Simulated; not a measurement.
input.yaml

```yaml
crystal:
  lattice:
    - [2.6717143674, 0.0, 0.0]
    - [0.0, 2.6717143674, 0.0]
    - [0.0, 0.0, 2.6717143674]
  atoms:
    - { symbol: Ti, position: [0.0, 0.0, 0.0] }
hamiltonian:
  xc: rpbe
  pseudopotentials:
    kind: paw
    paw:
      Ti: "pseudopotentials/Ti.paw"
basis:
  ecutwfc: 420
  fft_grid_basis: typed
kpoints:
  mp_grid: { grid: [12, 12, 12], shift: [0, 0, 0] }
magnetization:
  spin_polarized: false
scf:
  occupations: { method: fermi_dirac, width: 0.1 }
relax:
  max_steps: 60
  f_tol: 0.01
  cell: {}
```

Terminal output

```
Engine: dft, aarch64-unknown-linux-gnu
Pseudopotentials: kind: paw
Pseudopotential: Ti, paw, valence charge 12, recommended cutoff 420 eV (normal) 
Functional definition: RPBE
  parameter kappa = 0.804
  parameter beta = 0.06672455060314922
  exchange = rpbe_x(kappa = kappa, mu = beta*pi^2/3)
  correlation = pbe_c(beta = beta)
Crystal: 1 atoms, lattice volume = 19.071 Å³
Basis set: ecut = 420 eV, 365 PW (Γ), exchange–correlation on 36×36×36 points (8 copies of the dense FFT grid, shifted against one another)
Bands: 10, of which v1, the nominal top of the filled ones, is band 6 counted from 1 (5 counted from 0)
Symmetry: 48 space group operations
Space group: Pm-3m (ITA 221), of the structure as read, at distance tolerance 2.7e-5 Å
k-points: 84 of 1728
Non-local potential: Ti, projectors of the file, l = 0: 3, l = 1: 2, l = 2: 3, l = 3: 1
PAW form: soft (Blöchl's): semilocal exchange-correlation on the pseudo side does not see the compensation charge
PAW frozen core: Ti, regenerated for the run's functional, and the local potential with it (the file was generated under x = pbe(κ = 0.804, μ = 0.2195149727645171), c = pbe(β = 0.06672455060314922))
PAW one-centre angular grid: Ti, 590 points (default); XC on 64 Gauss nodes
Initial density: superposition of atomic densities (neutral atoms: chi_scale 0, normalization atom), corrected by the library's trained network
Initial wavefunctions: pseudopotential atomic-orbital guess
Functional: x = rpbe, c = pbe(β = 0.06672455060314922)
SCF iter   1: F=—  HF=-2503.226641 eV  |F-HF|=—  |Δ(HF+E_count)|=         —  Δρ=6.35e-3  dr2=6.29e-3  ethr=1.77e-3  ⟨swp⟩=4.6  Hψ=4611  notcnv=0
SCF iter   2: F=—  HF=-2503.225517 eV  |F-HF|=—  |Δ(HF+E_count)|=   1.12e-3  Δρ=2.46e-3  dr2=7.36e-4  ethr=5.25e-5  ⟨swp⟩=2.0  Hψ=1730  notcnv=0
SCF iter   3: F=—  HF=-2503.225560 eV  |F-HF|=—  |Δ(HF+E_count)|=   4.29e-5  Δρ=6.14e-4  dr2=2.96e-5  ethr=6.13e-6  ⟨swp⟩=2.0  Hψ=1023  notcnv=0
SCF iter   4: F=—  HF=-2503.225678 eV  |F-HF|=—  |Δ(HF+E_count)|=   1.18e-4  Δρ=6.41e-5  dr2=6.59e-7  ethr=2.46e-7  ⟨swp⟩=2.0  Hψ=1042  notcnv=0
iter 5 did not close the SCF: its close was put off for the readings that it lacked (scf_convergence_deferred on its scf_iter line)
SCF iter   5: F=-2503.225679 eV  HF=-2503.225679 eV  |F-HF|=2.33e-8  |Δ(HF+E_count)|=   3.58e-7  Δρ=1.45e-5  dr2=3.30e-8  ethr=5.49e-9  ⟨swp⟩=3.0  Hψ=1376  notcnv=0
SCF iter   6: F=-2503.225679 eV  HF=-2503.225679 eV  |F-HF|=2.63e-10  |Δ(HF+E_count)|=   6.71e-9  Δρ=1.47e-6  dr2=3.63e-10  ethr=2.75e-10  ⟨swp⟩=2.0  Hψ=2696  notcnv=0
SCF 1 converged in 6 iterations: F = -2503.225679 eV  dr2 = 3.63e-10
relax step   1: F+E_penalty+E_count = -2503.22567856 eV  Δ(F+E_penalty+E_count) = +0.000e0 eV  max|allowed force component| = 0.000e0 eV/Å  Δτ_max = 0.0000 Å  P = +0.479 GPa  Ω = 19.071 Å³  (6 SCF iters, dr2 threshold 1.00e-7 eV, accepted)
Crystal: 1 atoms, lattice volume = 19.200 Å³
Basis set: ecut = 420 eV, 389 PW (Γ), exchange–correlation on 36×36×36 points (8 copies of the dense FFT grid, shifted against one another)
Initial density: handed on by an earlier stage of this run
Initial wavefunctions: those handed on with the density
iter 1 solved again at ethr=9.74e-9 eV; its pass at ethr=3.10e-3 eV (dr2=1.17e-6 eV) is discarded
SCF iter   1: F=—  HF=-2503.225728 eV  |F-HF|=—  |Δ(HF+E_count)|=         —  Δρ=1.28e-4  dr2=6.65e-7  ethr=9.74e-9  ⟨swp⟩=2.0  Hψ=5824  notcnv=0
SCF iter   2: F=—  HF=-2503.225844 eV  |F-HF|=—  |Δ(HF+E_count)|=   1.16e-4  Δρ=7.16e-5  dr2=3.41e-7  ethr=5.55e-9  ⟨swp⟩=2.8  Hψ=1402  notcnv=0
SCF iter   3: F=—  HF=-2503.225845 eV  |F-HF|=—  |Δ(HF+E_count)|=   1.08e-6  Δρ=5.22e-5  dr2=5.14e-7  ethr=2.85e-9  ⟨swp⟩=2.0  Hψ=1401  notcnv=0
SCF iter   4: F=-2503.225845 eV  HF=-2503.225845 eV  |F-HF|=1.84e-10  |Δ(HF+E_count)|=   1.79e-7  Δρ=3.34e-6  dr2=5.23e-10  ethr=8.33e-10  ⟨swp⟩=2.8  Hψ=3140  notcnv=0
SCF 2 converged in 4 iterations: F = -2503.225845 eV  dr2 = 5.23e-10
relax step   2: F+E_penalty+E_count = -2503.22584507 eV  Δ(F+E_penalty+E_count) = -1.665e-4 eV  max|allowed force component| = 0.000e0 eV/Å  Δτ_max = 0.0000 Å  P = -0.013 GPa  Ω = 19.200 Å³  energy of the carried Pulay correction = -2.069e-5 eV  (4 SCF iters, dr2 threshold 1.00e-7 eV, accepted)
Initial wavefunctions: pseudopotential atomic-orbital guess (no wavefunctions were taken with the density)
iter 1 solved again at ethr=7.57e-9 eV; its pass at ethr=3.10e-3 eV (dr2=9.09e-7 eV) is discarded
SCF iter   1: F=—  HF=-2503.225738 eV  |F-HF|=—  |Δ(HF+E_count)|=         —  Δρ=1.03e-4  dr2=4.28e-8  ethr=7.57e-9  ⟨swp⟩=3.1  Hψ=6944  notcnv=0
SCF iter   2: F=—  HF=-2503.225859 eV  |F-HF|=—  |Δ(HF+E_count)|=   1.21e-4  Δρ=5.14e-5  dr2=1.09e-8  ethr=3.56e-10  ⟨swp⟩=2.8  Hψ=1411  notcnv=0
SCF iter   3: F=—  HF=-2503.225861 eV  |F-HF|=—  |Δ(HF+E_count)|=   2.08e-6  Δρ=1.57e-6  dr2=1.25e-10  ethr=9.10e-11  ⟨swp⟩=1.0  Hψ=840  notcnv=0
SCF iter   4: F=—  HF=-2503.225861 eV  |F-HF|=—  |Δ(HF+E_count)|=   1.16e-9  Δρ=4.81e-7  dr2=1.68e-11  ethr=1.00e-12  ⟨swp⟩=5.0  Hψ=3013  notcnv=0
SCF iter   5: F=-2503.225861 eV  HF=-2503.225861 eV  |F-HF|=3.64e-12  |Δ(HF+E_count)|=  1.82e-12  Δρ=2.56e-7  dr2=3.75e-12  ethr=1.00e-12  ⟨swp⟩=4.8  Hψ=2931  notcnv=0
SCF 3 converged in 5 iterations: F = -2503.225861 eV  dr2 = 3.75e-12
relax step   3: F+E_penalty+E_count = -2503.22586112 eV  Δ(F+E_penalty+E_count) = -1.604e-5 eV  max|allowed force component| = 0.000e0 eV/Å  Δτ_max = 0.0000 Å  P = -0.015 GPa  Ω = 19.200 Å³  stress off target by 1.47e-2 GPa  SCF on the basis re-selected at this cell (its energy is not comparable with the rows above)  (5 SCF iters)
basis re-selected at this cell: Δ(F+E_penalty+E_count) = -1.604e-5 eV, ΔP = -0.002 GPa vs the last step (what re-selecting the basis moved, of the pressure what is left beyond the Pulay correction that the steps carried, after the strain that the cell walked since its last selection, with what the two solves' SCF thresholds leave and, on support functions, any second-order correction that the steps lacked; it is no measure of the basis error at this ecutwfc). This SCF's stress stands 1.47e-2 GPa from its target on what of the cell is left free (relax.cell.stress_tol is 5.00e-2 GPa) and its largest allowed force component is 0.00e0 eV/Å (relax.f_tol is 1.00e-2 eV/Å): within both
SCF converged after 5 iterations
Free energy (F): -2503.225861 eV
Harris-Foulkes:  -2503.225861 eV  (|F-HF|=3.64e-12)
Internal energy: -2503.148099 eV  (E = F + TS)
E sigma→0 (E₀):  -2503.186980 eV
Entropy (-TS):   -0.077762 eV (-77.762 meV/atom)
Fermi energy:    11.813126 eV
--- Per-component energies (eV) ---
  E_band       = -173.874567
  E_kinetic    = 273.082171
  E_local      = -910.791208  (includes V_loc(G=0)·N_el)
  E_nonlocal   = 9.105920
  E_hartree    = 374.046292
  E_xc         = -97.073632
  E_vxc        = -121.115606  (∫ρ·V_xc dr)
  E_paw        = -1052.913277  (= ΣΔE_a)
  E_vpaw       = -172.248507  (= ΣTr[D̂ρ^β])
  E_aug_tail   = 0.000124  (compensation charges beyond the density's cutoff)
  E_ewald      = -1098.552220
  E_core_change = -0.052270  (= ΣΔE_core)
  E_smearing   = -0.077762  (= −TS)
  E_closure    = -0.000000  (closes the sum)
  Σ components = -2503.225861   (vs F -2503.225861, Δ=0.00e0)
--- Forces (eV/Å), atoms counted from 1 ---
  atom   1  Ti     0.00000000     0.00000000     0.00000000
  max |Σ_I F_I| component: 8.22e-33 eV/Å
--- Stress (GPa, compression-positive) ---
       -0.014747       0.000000       0.000000
        0.000000      -0.014747      -0.000000
        0.000000      -0.000000      -0.014747
  P = ⅓ Tr σ = -0.0147 GPa (-0.147 kbar)
--- Relaxed structure (2 steps of the walk, 2 accepted, 1 SCFs on fresh bases) ---
  F+E_penalty+E_count = -2503.22586112 eV   max|allowed force component| = 0.000e0 eV/Å   (the final SCF, on the basis selected at the relaxed cell)
  cell:  # Å, volume = 19.2002 Å³
    - [2.6777403484233657, 4.81482486096809e-35, 3.209883240645393e-35]
    - [4.81482486096809e-35, 2.6777403484233657, 0.0]
    - [9.62964972193618e-35, 0.0, 2.6777403484233657]
  atoms:
    - { symbol: Ti, position: [0.0, 0.0, 0.0] }
```

Run time: the RPBE relaxation behind this took 2.1 s of wall time on 2 threads (processor not recorded). The program was a development build.
